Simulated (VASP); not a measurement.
# MgO: convergence, change of the density on joining parts

MgO, Fm-3m (no. 225), 2 atoms in the cell. PBEsol, change of the density when parts are joined; PAW potentials Mg, O (PBE set). VASP 6.6.1.

Wanted: electrons moved within 0.01 per cell; change half way within 0.002 e/Å³.

Parts: the Mg atoms and the rest.

The series start from Cutoff ENCUT (eV): 500; k mesh: 9 × 9 × 9; PREC: Accurate. Each series keeps the choices made before it, and each single choice may use up half of a tolerance. Times cover all steps of a run.

## Cutoff ENCUT (eV)

| Cutoff ENCUT (eV) | Electrons moved (per cell) | Change half way, largest deviation (e/Å³) |
|---|---|---|
| 300 | 0.486 | 0.0019 |
| 400 | 0.486 | 0.0015 |
| 500 | 0.486 | 0.0006 |
| 700 (reference) | 0.487 | 0.0000 |

Chosen: 500, the loosest value from which every tighter one stays within half of the tolerance.

## k mesh

| k mesh | Electrons moved (per cell) | Change half way, largest deviation (e/Å³) |
|---|---|---|
| 4 × 4 × 4 | 0.491 | 0.0007 |
| 6 × 6 × 6 | 0.476 | 0.0007 |
| 9 × 9 × 9 | 0.486 | 0.0001 |
| 11 × 11 × 11 (reference) | 0.484 | 0.0000 |

Chosen: 9 × 9 × 9.

## PREC

| PREC | Electrons moved (per cell) | Change half way, largest deviation (e/Å³) |
|---|---|---|
| Accurate | 0.486 | 0.0000 |
| Normal | 0.486 | 0.0000 |
| Single | 0.486 | 0.0000 |

Chosen: Accurate.

## All choices together

| Input | Electrons moved (per cell) | Change half way, largest deviation (e/Å³) |
|---|---|---|
| program defaults but ENCUT = 400, k points 0.5 per Å apart (naive) | 0.476 | 0.0020 |
| chosen settings | 0.486 | 0.0006 |
| reference settings throughout | 0.485 | 0.0000 |

The tolerance is met.

Values of the reference run: Change half way: 0.04732, -0.05013, -0.05013 e/Å³.

## The input

INCAR.step1:
```
SYSTEM = MgO
  PREC = Accurate
  ENCUT = 500
  EDIFF = 1E-6
  ISMEAR = 0
  SIGMA = 0.02
  LASPH = .TRUE.
  LREAL = .FALSE.
  ALGO = Normal
  NELM = 120
  LWAVE = .FALSE.
  LCHARG = .TRUE.
  NBANDS = 11
  KPAR = 2
  GGA = PS
```

INCAR.step2, as INCAR.step1 but for:
```
- SIGMA = 0.02
- NBANDS = 11
+ SIGMA = 0.05
```

KPOINTS:
```
Automatic mesh
0
Gamma
  9 9 9
  0 0 0
```

POSCAR.step1:
```
MgO
1.0
    0.0000000000      2.0970013927      2.0970013927
    2.0970013927      0.0000000000      2.0970013927
    2.0970013927      2.0970013927      0.0000000000
Mg O
1 1
Direct
    0.0000000000      0.0000000000      0.0000000000
    0.5000000000      0.5000000000      0.5000000000
```

POSCAR.step2:
```
Mg
1.0
    0.0000000000      2.0970013927      2.0970013927
    2.0970013927      0.0000000000      2.0970013927
    2.0970013927      2.0970013927      0.0000000000
Mg
1
Direct
    0.0000000000      0.0000000000      0.0000000000
```

POSCAR.step3:
```
O
1.0
    0.0000000000      2.0970013927      2.0970013927
    2.0970013927      0.0000000000      2.0970013927
    2.0970013927      2.0970013927      0.0000000000
O
1
Direct
    0.5000000000      0.5000000000      0.5000000000
```

Commands (each step's output is kept before the next begins):
```
cat potpaw_PBE.64/Mg/POTCAR potpaw_PBE.64/O/POTCAR > POTCAR
cp INCAR.step1 INCAR
cp POSCAR.step1 POSCAR
mpirun -np 2 vasp_std > vasp.out
cat potpaw_PBE.64/Mg/POTCAR > POTCAR
rm WAVECAR CHGCAR CHG
cp INCAR.step2 INCAR
cp POSCAR.step2 POSCAR
mpirun -np 2 vasp_std > vasp.out
cat potpaw_PBE.64/O/POTCAR > POTCAR
rm WAVECAR CHGCAR CHG
cp POSCAR.step3 POSCAR
mpirun -np 2 vasp_std > vasp.out
```

The naive input happens to agree within the tolerance here, in 4.3 s.

Limits: the parts are computed at the places that they have in the crystal, without relaxing.

The chosen input took VASP 6.6.1 11 s on 2 cores (Intel Xeon Platinum 8488C (Sapphire Rapids)), a shared host.

## An input that fails: ENCUT = 300 for the parts alone (steps 2 and 3), whose density grids then differ from the whole's

It ends without the result that was asked for.

Changes against the starting input:
```
(steps 2 and 3)
- ENCUT = 500
+ ENCUT = 300
```
